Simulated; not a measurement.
**ScPt (CsCl-type structure)**

**The experiment.** The Crystallography Open Database holds a cell as deposited of cubic ScPt (space group Pm-3m), temperature not stated (1965): a = 3.268 Å, 17.45 Å³/atom.

Method: PBE, scalar-relativistic; no spin polarisation; PAW, 420 eV, Γ-centred 10×10×10 mesh, 0.05 eV Gaussian smearing; PAW files: the program's generated set soft_2.

```yaml
crystal:
  lattice:
    - [3.30485, 0.00000, 0.00000]
    - [0.00000, 3.30485, 0.00000]
    - [0.00000, 0.00000, 3.30485]
  atoms:
    - { symbol: Sc, position: [0.00000, 0.00000, 0.00000] }
    - { symbol: Pt, position: [0.50000, 0.50000, 0.50000] }
```

The start was a prototype's sites filled with these elements; the Crystallography Open Database holds the compound in this structure.

The cell above was scaled in volume, its shape and atoms being fixed by the lattice's symmetry. Energies are counted from the cell above.

The cell is relaxed to zero pressure at this level.

```
V (Å³/atom)  ΔE (meV/atom)  P from the stress (GPa)
     17.055          25.67                     8.74
     17.326          13.20                     6.11
     17.687           3.17                     2.90
     18.048           0.00                     0.00
     18.409           3.03                    -2.60
     18.770          11.60                    -4.92
     19.311          33.53                    -7.95
     19.853          64.85                   -10.52
```

Do the energies and the pressures agree? Compare −ΔE/ΔV between neighbouring points (1 meV/Å³ = 0.1602 GPa) with the mean of their pressures.

```csv
interval (Å³/atom),−ΔE/ΔV (GPa),mean P (GPa)
17.06 to 17.33,7.4,7.4
17.33 to 17.69,4.5,4.5
17.69 to 18.05,1.4,1.4
18.05 to 18.41,-1.3,-1.3
18.41 to 18.77,-3.8,-3.8
18.77 to 19.31,-6.5,-6.4
19.31 to 19.85,-9.3,-9.2
```
They differ by 0.05 GPa at most.

What do the two routes give for V0, B0 and B0′?

A third-order Birch–Murnaghan fit of the energies: V0 = 18.04 Å³/atom, B0 = 137 GPa, B0′ = 4.5. A polynomial of P in ln V, with B = −dP/d ln V at P = 0: V0 = 18.05 Å³/atom, B0 = 137 GPa, B0′ = 4.4.

B0·V0 = 136.7 GPa × 18.04 Å³ = 15.40 eV/atom sets the scale: near the minimum ΔE ≈ ½ B0 V0 x², with x = V/V0 − 1, and a pressure of 1.4 GPa squeezes the volume by about 1 %. At the ends of the curve: x = −5.5 % predicts 23.1 meV/atom and the run gives 25.7; x = +10.0 % predicts 77.3 meV/atom and the run gives 64.9. The curve is steeper than the parabola on the compressed side and flatter on the expanded side: the bulk modulus rises with pressure.

**Against experiment.** PBE gives 3.305 Å and 18.05 Å³/atom, +3.4 % in volume (+1.1 % in length) from the database's cell. PBE usually overestimates volumes by a few per cent. Spin–orbit coupling, left out, also moves the volume of such heavy elements' compounds.

Scalar-relativistic only: spin–orbit splittings of the heavy atoms' levels are missing. The run is a metal.

Timing: 8 of the runs behind this (PBE single point; inputs of 2 atoms) needed 0.81 to 7.2 s of wall time each (median 0.85 s), on 2 threads of Arm Neoverse V2. Launch command: `dft run input.yaml --threads 2 --pin off --max-ram 2662MiB --backend cpu --events-out ev --progress --plain --runs-dir out`. The hosts were shared with other jobs. The program was a development build.
